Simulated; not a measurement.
Equation of state of ytterbium, fcc

These are results of an electronic-structure code, DFT, revPBE, plane waves (420 eV) with PAW, scalar-relativistic, not measurements. The PAW files were generated under PBE, with cores re-solved for the functional.

The cell is scaled uniformly from the relaxed one, with fractional coordinates and shape fixed. Energies are extrapolated to zero smearing, pressures are those at the given smearing. Magnetic state: spin not included.

```tsv
V (Å³/atom)	E − E₀ (meV/atom)	P (GPa)
33.586	30.6	2.56
35.113	12.0	1.55
36.639	2.3	0.70
38.166	0.1	-0.01
39.693	4.0	-0.61
41.219	13.1	-1.12
42.746	26.4	-1.55
```

Task: Fit a third-order Birch-Murnaghan equation.

Result: V₀ = 37.91 Å³/atom, B₀ = 16.5 GPa, B₀′ = 3.6.

Cost: 7 timed runs behind this (revPBE equation of state) needed 6 to 10 s of wall time each (median 7.4 s), on one thread (processor not recorded). The program was a development build.
